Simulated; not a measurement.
# HfS2 (1T (CdI2) bulk type): Wannier functions and tight-binding models, part 3 of 4

Aim: build maximally localised Wannier functions for HfS2 (1T (CdI2) bulk type) from several sets of trial orbitals, and check spreads and centres, and how well the models interpolate the bands. The runs, in order: PBE, anion s p, 6×6×4; PBE, anion s p, 6×6×2; PBE, anion s p, 12×12×4; PBE, anion p, 6×6×4; PBE, metal d and anion p, 6×6×4; PBE, metal d and anion p, disentangled, 6×6×4; PBE, metal d, 6×6×4; r2SCAN, anion s p, 6×6×4; r2SCAN, metal d and anion p, 6×6×4; HSE06, anion s p, 6×6×4; HSE06, metal d and anion p, disentangled, 6×6×4 (level, trial orbitals, Wannier mesh).

Plane waves, PAW; no spin-orbit coupling unless a run is so named. Earlier steps stand in the parts before.

### Step 7. PBE, metal d and anion p, disentangled, 6×6×4

Contents of input.yaml:

```yaml
crystal:
  lattice:
    - [3.6302959557, 0.0, 0.0]
    - [-1.8151479779, 3.1439285209, 0.0]
    - [0.0, 0.0, 5.8783581771]
  atoms:
    - { symbol: Hf, position: [0.0, 0.0, 0.0] }
    - { symbol: S, position: [0.3333333333, 0.6666666667, 0.2446279701] }
    - { symbol: S, position: [0.6666666667, 0.3333333333, 0.7553720299] }
kpoints:
  mp_grid: { grid: [6, 6, 4] }
  band_path:
    path:
      - [[0.0, 0.0, 0.0], [0.5, -1.620956220467e-18, -1.01012625835e-33], [0.3333333333333, 0.3333333333333, 1.212883288566e-33], [0.0, 0.0, 0.0], [1.669981055873e-50, 9.452354627684e-51, 0.5], [0.5, -1.620956220467e-18, 0.5], [0.3333333333333, 0.3333333333333, 0.5], [1.669981055873e-50, 9.452354627684e-51, 0.5]]
      - [[0.5, -1.620956220467e-18, 0.5], [0.5, -1.620956220467e-18, -1.01012625835e-33]]
      - [[0.3333333333333, 0.3333333333333, 0.5], [0.3333333333333, 0.3333333333333, 1.212883288566e-33]]
    npoints: 10
hamiltonian:
  xc: pbe
scf:
  occupations: { method: fixed }
  n_extra_bands: 11
output:
  forces: false
  stress: false
  eigenvalues: true
  wannier:
    kmesh: [6, 6, 4]
    projections: [{ species: Hf, l: d, shell: 5 }, { species: S, l: p, shell: 3 }]
    minimise: true
    write_hr: true
    conv_tol: 1.0e-08
    max_iter: 3000
    disentanglement: { window: [-0.95, 19.09], frozen_window: [3.05, 11.09] }
  write_density: true
  write_potential: true
  elf: true
  volumetric_format: npy
```

The run is started by

```console
dft run input.yaml --threads 4 --pin off --max-ram 3686MiB --backend cpu --events-out ev --progress --plain --runs-dir out
```

The log of the run:

```text
Warning: RAYON_NUM_THREADS=4 ignored (pool sized by the plan → 4); use --threads N
scf.n_extra_bands = 11 over 19 filled bands (N_el = 38.0): the run solves 30 bands
Engine: dft, x86_64-unknown-linux-gnu
Pseudopotentials: kind: paw
Pseudopotential: Hf, paw, valence charge 26, recommended cutoff 420 eV (normal), Hf.paw
Pseudopotential: S, paw, valence charge 6, recommended cutoff 420 eV (normal), S.paw
Functional definition: PBE
  parameter kappa = 0.804
  parameter beta = 0.06672455060314922
  exchange = pbe_x(kappa = kappa, mu = beta*pi^2/3)
  correlation = pbe_c(beta = beta)
Crystal: 3 atoms, lattice volume = 67.092 Å³
Basis set: ecut = 420 eV, 1315 PW (Γ)
Bands: 30, of which v1, the nominal top of the filled ones, is band 19 counted from 1 (18 counted from 0)
Symmetry: 12 space group operations
Space group: P-3m1 (ITA 164), of the structure as read, at distance tolerance 4.1e-5 Å
k-points: 24 of 144
Non-local potential: Hf, projectors of the file, l = 0: 3, l = 1: 2, l = 2: 2, l = 3: 3
Non-local potential: S, projectors of the file, l = 0: 2, l = 1: 2, l = 2: 2
PAW form: soft (Blöchl's): semilocal exchange-correlation on the pseudo side does not see the compensation charge
PAW one-centre angular grid: Hf, 590 points (default); XC on 64 Gauss nodes
PAW one-centre angular grid: S, 110 points (default); XC on 64 Gauss nodes
Initial density: superposition of atomic densities (neutral atoms: chi_scale 0, normalization atom), corrected by the library's trained network
Initial wavefunctions: pseudopotential atomic-orbital guess
Functional: x = pbe(κ = 0.804, μ = 0.2195149727645171), c = pbe(β = 0.06672455060314922)
SCF iter   1: F=—  HF=-17530.159895 eV  |F-HF|=—  |Δ(HF+E_count)|=         —  Δρ=1.38e-3  dr2=6.13e-4  ethr=1.77e-3  ⟨swp⟩=4.9  Hψ=2610  notcnv=0  defer=210
preconditioner: auto → Resta (q_TF=auto, 2.482 Å⁻¹)  ε∞=3.7  [insulator: Δε(μ)=1.040 eV  Ē_g=15.190 eV  n_scr=22 (ndim 8)  ℏωp=24.8 eV  f_vac=0.071  ε∞_Penn≈3.7]
SCF iter   2: F=—  HF=-17530.159339 eV  |F-HF|=—  |Δ(HF+E_count)|=   5.56e-4  Δρ=8.30e-4  dr2=2.54e-4  ethr=1.61e-6  ⟨swp⟩=2.3  Hψ=1429  notcnv=0  defer=213
SCF iter   3: F=—  HF=-17530.159687 eV  |F-HF|=—  |Δ(HF+E_count)|=   3.48e-4  Δρ=2.74e-4  dr2=1.67e-4  ethr=6.68e-7  ⟨swp⟩=2.0  Hψ=890  notcnv=0  defer=212
SCF iter   4: F=—  HF=-17530.159661 eV  |F-HF|=—  |Δ(HF+E_count)|=   2.59e-5  Δρ=9.85e-5  dr2=1.93e-5  ethr=4.40e-7  ⟨swp⟩=1.3  Hψ=631  notcnv=0  defer=124
SCF iter   5: F=—  HF=-17530.159661 eV  |F-HF|=—  |Δ(HF+E_count)|=   1.19e-7  Δρ=3.30e-5  dr2=6.82e-7  ethr=5.07e-8  ⟨swp⟩=2.3  Hψ=960  notcnv=0  defer=110
SCF iter   6: F=—  HF=-17530.159661 eV  |F-HF|=—  |Δ(HF+E_count)|=   5.70e-7  Δρ=2.53e-5  dr2=1.08e-6  ethr=1.80e-9  ⟨swp⟩=2.0  Hψ=1067  notcnv=0  defer=113
SCF iter   7: F=-17530.159662 eV  HF=-17530.159661 eV  |F-HF|=5.35e-8  |Δ(HF+E_count)|=   2.72e-8  Δρ=6.18e-6  dr2=2.56e-8  ethr=2.63e-10  ⟨swp⟩=7.8  Hψ=3711  notcnv=0
SCF 1 converged in 7 iterations: F = -17530.159662 eV  dr2 = 2.56e-8
NSCF: frozen V_eff on 93 k-points
NSCF: frozen V_eff on 27 k-points
the Wannier pass solved 27 of the 144 points of its mesh, and has the states at the others by symmetry: states obtained by the crystal's operations at points that were solved too leave a residual of 3.69e-13 eV (read by the count's bands and the next), within 1.11e-5 eV
NSCF: frozen V_eff on 27 k-points
the Wannier pass solved 27 of the 144 points of its mesh, and has the states at the others by symmetry: states obtained by the crystal's operations at points that were solved too leave a residual of 2.82e-13 eV (read by the count's bands and the next), within 1.11e-5 eV
SCF converged after 7 iterations
Free energy (F): -17530.159662 eV
Harris-Foulkes:  -17530.159661 eV  (|F-HF|=5.35e-8)
Internal energy: -17530.159662 eV  (E = F + TS)
E sigma→0 (E₀):  -17530.159662 eV
Fermi energy:    9.052823 eV
--- Per-component energies (eV) ---
  E_band       = -209.959436
  E_kinetic    = 634.749933
  E_local      = -8203.409825  (includes V_loc(G=0)·N_el)
  E_nonlocal   = -1186.834060
  E_hartree    = 3785.701923
  E_xc         = -494.253914
  E_vxc        = -440.998349  (∫ρ·V_xc dr)
  E_paw        = -8127.442648  (= ΣΔE_a)
  E_vpaw       = 1415.120697  (= ΣTr[D̂ρ^β])
  E_aug_tail   = 0.000002  (compensation charges beyond the density's cutoff)
  E_ewald      = -3938.671071
  E_smearing   = -0.000000  (= −TS)
  E_closure    = 0.000000  (closes the sum)
  Σ components = -17530.159662   (vs F -17530.159662, Δ=0.00e0)
--- Band table (eV; the first three rows and the last of 24) ---
  k-point 0: bands = ["-52.9920", "-21.6825", "-21.5662", "-21.5662", "-4.1087", "-3.1143", "-2.9498", "-2.9306", "-2.9306", "-2.9227", "-2.9227", "-2.9083", "-2.1870", "4.2559", "6.2031", "6.2031", "8.9411", "8.9411", "9.0528", "10.9801", "10.9801", "11.6252", "14.4279", "14.4279", "14.5482", "14.7651", "18.4930", "18.4930", "21.1822", "22.1386"]
  k-point 1: bands = ["-52.9920", "-21.6826", "-21.5661", "-21.5661", "-4.0072", "-3.1447", "-2.9498", "-2.9307", "-2.9307", "-2.9227", "-2.9227", "-2.9083", "-2.3421", "4.7093", "6.2228", "6.2228", "8.1837", "8.8738", "8.8738", "10.9585", "10.9585", "11.8103", "14.6343", "14.6343", "14.9452", "15.3786", "18.5997", "18.5997", "19.6952", "21.9992"]
  k-point 2: bands = ["-52.9920", "-21.6827", "-21.5661", "-21.5661", "-3.8761", "-3.2014", "-2.9498", "-2.9307", "-2.9307", "-2.9227", "-2.9227", "-2.9083", "-2.4954", "5.3853", "6.2431", "6.2431", "7.2183", "8.8080", "8.8080", "10.9365", "10.9365", "11.8892", "14.8622", "14.8622", "15.2103", "16.4533", "18.5113", "18.6376", "18.6376", "21.1252"]
  k-point 23: bands = ["-52.9847", "-21.7010", "-21.7010", "-21.6393", "-3.0297", "-3.0297", "-2.9384", "-2.9345", "-2.9306", "-2.9306", "-2.9136", "-2.4102", "-2.4102", "5.2825", "5.2913", "5.2913", "6.8186", "7.2099", "7.2099", "11.7756", "12.3607", "12.3607", "15.2649", "15.2649", "17.3047", "17.7125", "17.8869", "17.8869", "20.1878", "20.1878"]
Wannier search: line search 1 of at most 3000: gauge-dependent spread (as the search counts it) 1.2017399 Å², largest recent change 5.3e-1 Å² and fall left 4.6e-4 Å² against conv_tol 1.0e-8 Å², 0 stops escaped
WARN: <dir> 90 periodic images of 90 elements of H(R) lie 4.88e-4 to 1.95e-3 Å beyond their element's nearest image, near the 9.77e-4 Å window within which an element is shared among its images; whether they share it moves the interpolated H(k) by 6.5e-3 eV (Frobenius norm, root mean square over the Brillouin zone); at the model's own mesh points H(k) does not change
```

Wall time 4 s (4 threads of Intel Xeon Platinum 8488C (Sapphire Rapids), shared host); peak memory 0.5 GiB.

wannier.win, as written (k points left out):

```
! dft wannier90 interface
! projections by site (counted from 0) and shell: 0 5D, 1 3P, 2 3P
! states of the run's bands (counted from 1): 1-29
num_bands = 29
num_wann  = 11
num_iter  = 2000
conv_tol = 1e-8
conv_window = 5
dis_win_min = -0.95
dis_win_max = 19.09
dis_froz_min = 3.05
dis_froz_max = 11.09
dis_num_iter = 10000
guiding_centres = true
write_hr = true

begin unit_cell_cart
Ang
  3.6302959557045567  2.8867584945246984e-11  0.0
  -1.8151479778772783  3.1439285208816194  0.0
  0.0  0.0  5.8783581771
end unit_cell_cart

begin atoms_frac
Hf  0.0  0.0  0.0
S  0.3333333333333333  0.6666666666666666  0.2446279701
S  0.6666666666666666  0.3333333333333333  0.7553720299
end atoms_frac

mp_grid = 6 6 4
```

The windows are typed on the program's own energy scale, on which the last band filled by count tops at 9.06 eV.

The head of wannier.spreads.toml:

```toml
omega_i_ang2 = 20.6739751230794
omega_d_ang2 = 0.004950400880225352
omega_od_ang2 = 1.1698168796323307
omega_total_ang2 = 21.848742403591956
least_projectability = 0.34307350788904717
b_vectors_match_mmn = true
n_iter = 63
converged = true
rejected_fitted_steps = 0
dis_converged = true
dis_n_iter = 117
dis_n_moved = 0
dis_level_miss = 0.0015596578730680483
```

The functions (centres in Å, on-site energies from the top of the filled bands):

```
 n       x      y      z  spread (Å²)  on-site (eV)  nearest atoms  distance (Å)
 1   0.000  0.000  0.000        1.992         2.122            Hf1          0.00
 2   0.000  0.000  0.000        2.581         3.833            Hf1          0.00
 3   0.000  0.000  0.000        2.581         3.834            Hf1          0.00
 4   0.000  0.000  0.000        1.992         2.122            Hf1          0.00
 5   0.000  0.000  0.000        1.990         2.117            Hf1          0.00
 6   0.002  2.097  1.482        1.781        -1.383             S2          0.04
 7  -0.011  2.110  1.379        1.788        -1.467             S2          0.06
 8   0.009  2.081  1.379        1.788        -1.467             S2          0.06
 9   1.813  1.047  4.397        1.781        -1.383             S3          0.04
10   1.824  1.033  4.499        1.788        -1.467             S3          0.06
11   1.809  1.065  4.499        1.788        -1.467             S3          0.06
```

The largest hoppings ⟨m, 0|H|n, R⟩, one of each Hermitian pair (signs follow the phases of the functions):

```
 m  n      R  distance (Å)  t (eV)
11  3  1 1 1          2.49  -1.596
 7  2  0 1 0          2.50   1.596
 3  8  0 0 0          2.50   1.566
10  2  1 0 1          2.50  -1.564
 6  2  0 1 0          2.57   1.032
 9  3  1 1 1          2.57  -1.029
 9  2  1 0 1          2.57  -1.015
 3  6  0 0 0          2.57   1.013
```

Interpolated bands at the corners of the path, eV from the top of the filled bands (the lowest 3 left out):

```
point     e4     e5     e6    e7    e8    e9   e10   e11
    Γ  -0.12  -0.12  -0.01  1.92  1.92  2.56  5.36  5.36
    M  -2.54  -2.00  -1.38  1.17  3.98  4.25  6.40  7.02
    K  -2.20  -2.20  -1.70  2.63  3.67  3.67  5.61  5.61
    Γ  -0.12  -0.12  -0.01  1.92  1.92  2.56  5.36  5.36
    A  -1.85  -0.26  -0.26  1.87  1.87  2.88  5.80  5.80
    L  -2.40  -1.13  -0.93  1.02  3.96  4.23  5.83  7.55
    H  -2.25  -1.85  -1.85  2.75  3.38  3.38  6.25  6.25
    A  -1.85  -0.26  -0.26  1.87  1.87  2.88  5.80  5.80
    L  -2.40  -1.13  -0.93  1.02  3.96  4.23  5.83  7.55
    M  -2.54  -2.00  -1.38  1.17  3.98  4.25  6.40  7.02
    H  -2.25  -1.85  -1.85  2.75  3.38  3.38  6.25  6.25
    K  -2.20  -2.20  -1.70  2.63  3.67  3.67  5.61  5.61
```

Along the path each interpolated band stays within 0.01, 0.01, 0.01, 0.01, 0.01, 0.02, 0.12, 0.08, 0.25, 0.24, 0.52 eV of the nearest computed level, from the lowest band up; bands outside the frozen window needn't match, and between the mesh's points a coarse mesh lets the others stray too.

### Step 8. PBE, metal d, 6×6×4

input.yaml, as its differences from that of step 7:

```diff
@@ -21,3 +21,3 @@
   occupations: { method: fixed }
-  n_extra_bands: 11
+  n_extra_bands: 6
 output:
@@ -28,3 +28,3 @@
     kmesh: [6, 6, 4]
-    projections: [{ species: Hf, l: d, shell: 5 }, { species: S, l: p, shell: 3 }]
+    projections: [{ species: Hf, l: d, shell: 5 }]
     minimise: true
@@ -33,3 +33,2 @@
     max_iter: 3000
-    disentanglement: { window: [-0.95, 19.09], frozen_window: [3.05, 11.09] }
   write_density: true
```

The run is started by

```console
dft run input.yaml --threads 4 --pin off --max-ram 3686MiB --backend cpu --events-out ev --progress --plain --runs-dir out
```

The log of the run:

```text
Warning: RAYON_NUM_THREADS=4 ignored (pool sized by the plan → 4); use --threads N
scf.n_extra_bands = 6 over 19 filled bands (N_el = 38.0): the run solves 25 bands
Engine: dft, x86_64-unknown-linux-gnu
Pseudopotentials: kind: paw
Pseudopotential: Hf, paw, valence charge 26, recommended cutoff 420 eV (normal), Hf.paw
Pseudopotential: S, paw, valence charge 6, recommended cutoff 420 eV (normal), S.paw
Functional definition: PBE
  parameter kappa = 0.804
  parameter beta = 0.06672455060314922
  exchange = pbe_x(kappa = kappa, mu = beta*pi^2/3)
  correlation = pbe_c(beta = beta)
Crystal: 3 atoms, lattice volume = 67.092 Å³
Basis set: ecut = 420 eV, 1315 PW (Γ)
Bands: 25, of which v1, the nominal top of the filled ones, is band 19 counted from 1 (18 counted from 0)
Symmetry: 12 space group operations
Space group: P-3m1 (ITA 164), of the structure as read, at distance tolerance 4.1e-5 Å
k-points: 24 of 144
Non-local potential: Hf, projectors of the file, l = 0: 3, l = 1: 2, l = 2: 2, l = 3: 3
Non-local potential: S, projectors of the file, l = 0: 2, l = 1: 2, l = 2: 2
PAW form: soft (Blöchl's): semilocal exchange-correlation on the pseudo side does not see the compensation charge
PAW one-centre angular grid: Hf, 590 points (default); XC on 64 Gauss nodes
PAW one-centre angular grid: S, 110 points (default); XC on 64 Gauss nodes
Initial density: superposition of atomic densities (neutral atoms: chi_scale 0, normalization atom), corrected by the library's trained network
Initial wavefunctions: pseudopotential atomic-orbital guess
Functional: x = pbe(κ = 0.804, μ = 0.2195149727645171), c = pbe(β = 0.06672455060314922)
SCF iter   1: F=—  HF=-17530.159811 eV  |F-HF|=—  |Δ(HF+E_count)|=         —  Δρ=1.38e-3  dr2=6.19e-4  ethr=1.77e-3  ⟨swp⟩=5.0  Hψ=2236  notcnv=0  defer=92
preconditioner: auto → Resta (q_TF=auto, 2.482 Å⁻¹)  ε∞=4.8  [insulator: Δε(μ)=1.040 eV  Ē_g=12.771 eV  n_scr=22 (ndim 8)  ℏωp=24.8 eV  f_vac=0.071  ε∞_Penn≈4.8]
SCF iter   2: F=—  HF=-17530.159334 eV  |F-HF|=—  |Δ(HF+E_count)|=   4.77e-4  Δρ=8.37e-4  dr2=2.54e-4  ethr=1.63e-6  ⟨swp⟩=2.7  Hψ=1331  notcnv=0  defer=93
SCF iter   3: F=—  HF=-17530.159673 eV  |F-HF|=—  |Δ(HF+E_count)|=   3.39e-4  Δρ=2.16e-4  dr2=9.99e-5  ethr=6.70e-7  ⟨swp⟩=2.0  Hψ=866  notcnv=0  defer=92
SCF iter   4: F=—  HF=-17530.159657 eV  |F-HF|=—  |Δ(HF+E_count)|=   1.60e-5  Δρ=9.22e-5  dr2=1.58e-5  ethr=2.63e-7  ⟨swp⟩=2.0  Hψ=661  notcnv=0  defer=27
SCF iter   5: F=—  HF=-17530.159661 eV  |F-HF|=—  |Δ(HF+E_count)|=   4.18e-6  Δρ=4.27e-5  dr2=2.22e-6  ethr=4.16e-8  ⟨swp⟩=2.0  Hψ=726  notcnv=0  defer=27
SCF iter   6: F=—  HF=-17530.159661 eV  |F-HF|=—  |Δ(HF+E_count)|=   1.48e-7  Δρ=1.65e-5  dr2=1.76e-7  ethr=5.86e-9  ⟨swp⟩=2.0  Hψ=1001  notcnv=0  defer=27
SCF iter   7: F=-17530.159661 eV  HF=-17530.159661 eV  |F-HF|=5.11e-8  |Δ(HF+E_count)|=   7.28e-8  Δρ=7.55e-6  dr2=5.08e-8  ethr=2.63e-10  ⟨swp⟩=7.9  Hψ=2247  notcnv=0
SCF 1 converged in 7 iterations: F = -17530.159661 eV  dr2 = 5.08e-8
NSCF: frozen V_eff on 93 k-points
NSCF: frozen V_eff on 27 k-points
the Wannier pass solved 27 of the 144 points of its mesh, and has the states at the others by symmetry: states obtained by the crystal's operations at points that were solved too leave a residual of 3.64e-13 eV (read by the count's bands and the next), within 1.11e-5 eV
NSCF: frozen V_eff on 27 k-points
the Wannier pass solved 27 of the 144 points of its mesh, and has the states at the others by symmetry: states obtained by the crystal's operations at points that were solved too leave a residual of 3.10e-13 eV (read by the count's bands and the next), within 1.11e-5 eV
NSCF: frozen V_eff on 27 k-points
the Wannier pass solved 27 of the 144 points of its mesh, and has the states at the others by symmetry: states obtained by the crystal's operations at points that were solved too leave a residual of 2.98e-13 eV (read by the count's bands and the next), within 1.11e-5 eV
SCF converged after 7 iterations
Free energy (F): -17530.159661 eV
Harris-Foulkes:  -17530.159661 eV  (|F-HF|=5.11e-8)
Internal energy: -17530.159661 eV  (E = F + TS)
E sigma→0 (E₀):  -17530.159661 eV
Fermi energy:    9.052849 eV
--- Per-component energies (eV) ---
  E_band       = -209.960829
  E_kinetic    = 634.750230
  E_local      = -8203.420305  (includes V_loc(G=0)·N_el)
  E_nonlocal   = -1186.832853
  E_hartree    = 3785.712403
  E_xc         = -494.253835
  E_vxc        = -440.998281  (∫ρ·V_xc dr)
  E_paw        = -8127.444232  (= ΣΔE_a)
  E_vpaw       = 1415.122967  (= ΣTr[D̂ρ^β])
  E_aug_tail   = 0.000002  (compensation charges beyond the density's cutoff)
  E_ewald      = -3938.671071
  E_smearing   = -0.000000  (= −TS)
  E_closure    = 0.000000  (closes the sum)
  Σ components = -17530.159661   (vs F -17530.159661, Δ=0.00e0)
--- Band table (eV; the first three rows and the last of 24) ---
  k-point 0: bands = ["-52.9921", "-21.6826", "-21.5663", "-21.5663", "-4.1087", "-3.1143", "-2.9499", "-2.9307", "-2.9307", "-2.9228", "-2.9228", "-2.9083", "-2.1870", "4.2559", "6.2031", "6.2031", "8.9411", "8.9411", "9.0528", "10.9800", "10.9800", "11.6251", "14.4279", "14.4279", "14.5482"]
  k-point 1: bands = ["-52.9921", "-21.6827", "-21.5663", "-21.5663", "-4.0071", "-3.1447", "-2.9499", "-2.9307", "-2.9307", "-2.9228", "-2.9228", "-2.9083", "-2.3420", "4.7093", "6.2228", "6.2228", "8.1837", "8.8739", "8.8739", "10.9584", "10.9584", "11.8102", "14.6343", "14.6343", "14.9452"]
  k-point 2: bands = ["-52.9921", "-21.6828", "-21.5663", "-21.5663", "-3.8761", "-3.2014", "-2.9499", "-2.9307", "-2.9307", "-2.9227", "-2.9227", "-2.9083", "-2.4954", "5.3853", "6.2431", "6.2431", "7.2184", "8.8080", "8.8080", "10.9364", "10.9364", "11.8891", "14.8622", "14.8622", "15.2103"]
  k-point 23: bands = ["-52.9848", "-21.7012", "-21.7012", "-21.6394", "-3.0298", "-3.0298", "-2.9384", "-2.9345", "-2.9307", "-2.9307", "-2.9136", "-2.4101", "-2.4101", "5.2825", "5.2913", "5.2913", "6.8186", "7.2099", "7.2099", "11.7756", "12.3606", "12.3606", "15.2649", "15.2649", "17.3048"]
Wannier search: line search 1 of at most 3000: gauge-dependent spread (as the search counts it) 0.9019757 Å², largest recent change 2.2e-1 Å² and fall left 7.9e-4 Å² against conv_tol 1.0e-8 Å², 0 stops escaped
```

Run time: 3 s. Hardware: 4 threads of Intel Xeon Platinum 8488C (Sapphire Rapids), shared host; peak memory 0.46 GiB.

wannier.win, as written (k points left out):

```
! dft wannier90 interface
! projections by site (counted from 0) and shell: 0 5D
! states of the run's bands (counted from 1): combinations of 20-26
! their least projectability: 0.1686
num_bands = 5
num_wann  = 5
num_iter  = 2000
conv_tol = 1e-8
conv_window = 5
guiding_centres = true
write_hr = true

begin unit_cell_cart
Ang
  3.6302959557045567  2.8867584945246984e-11  0.0
  -1.8151479778772783  3.1439285208816194  0.0
  0.0  0.0  5.8783581771
end unit_cell_cart

begin atoms_frac
Hf  0.0  0.0  0.0
S  0.3333333333333333  0.6666666666666666  0.2446279701
S  0.6666666666666666  0.3333333333333333  0.7553720299
end atoms_frac

mp_grid = 6 6 4
```

wannier.win names the bands that the functions span: combinations of 20-26 (counted from 1; 19 are filled). Combinations are drawn from entangled bands, so such a model needn't follow any one band.

The head of wannier.spreads.toml:

```toml
omega_i_ang2 = 25.102715861483205
omega_d_ang2 = 0.0000000000000000003986192227918305
omega_od_ang2 = 0.7008808667468494
omega_total_ang2 = 25.803596728230055
least_projectability = 0.16858797747527324
b_vectors_match_mmn = true
n_iter = 26
converged = true
rejected_fitted_steps = 0
```

The functions (centres in Å, on-site energies from the top of the filled bands):

```
n      x      y      z  spread (Å²)  on-site (eV)  nearest atoms  distance (Å)
1  0.000  0.000  0.000        3.916         3.012            Hf1          0.00
2  0.000  0.000  0.000        7.031         5.673            Hf1          0.00
3  0.000  0.000  0.000        7.027         5.671            Hf1          0.00
4  0.000  0.000  0.000        3.914         3.011            Hf1          0.00
5  0.000  0.000  0.000        3.916         3.012            Hf1          0.00
```

The largest hoppings ⟨m, 0|H|n, R⟩, one of each Hermitian pair (signs follow the phases of the functions):

```
m  n      R  distance (Å)  t (eV)
4  4  1 0 0          3.63  -0.587
1  1  0 1 0          3.63  -0.584
5  5  1 1 0          3.63  -0.584
2  2  1 0 0          3.63  -0.302
3  4  1 0 0          3.63  -0.280
4  3  1 0 0          3.63  -0.280
1  2  0 1 0          3.63  -0.245
2  1  0 1 0          3.63  -0.245
```

Interpolated bands at the corners of the path, eV from the top of the filled bands:

```
point    e1    e2    e3    e4    e5
    Γ  1.92  1.92  2.56  5.36  5.36
    M  1.17  3.98  4.01  6.40  7.75
    K  2.51  3.65  3.65  5.61  5.61
    Γ  1.92  1.92  2.56  5.36  5.36
    A  1.87  1.87  2.84  5.80  5.80
    L  1.02  3.96  4.05  5.83  7.44
    H  2.71  3.30  3.30  6.20  6.20
    A  1.87  1.87  2.84  5.80  5.80
    L  1.02  3.96  4.05  5.83  7.44
    M  1.17  3.98  4.01  6.40  7.75
    H  2.71  3.30  3.30  6.20  6.20
    K  2.51  3.65  3.65  5.61  5.61
```

Along the path each interpolated band stays within 0.07, 0.08, 0.04, 0.18, 1.17 eV of the nearest computed level, from the lowest band up.

Misses of an eV or more mean that the model does not follow those bands.

The least projectability is 0.17: some state is hardly reached by the trial orbitals.

(Part 3 of 4 ends here.)
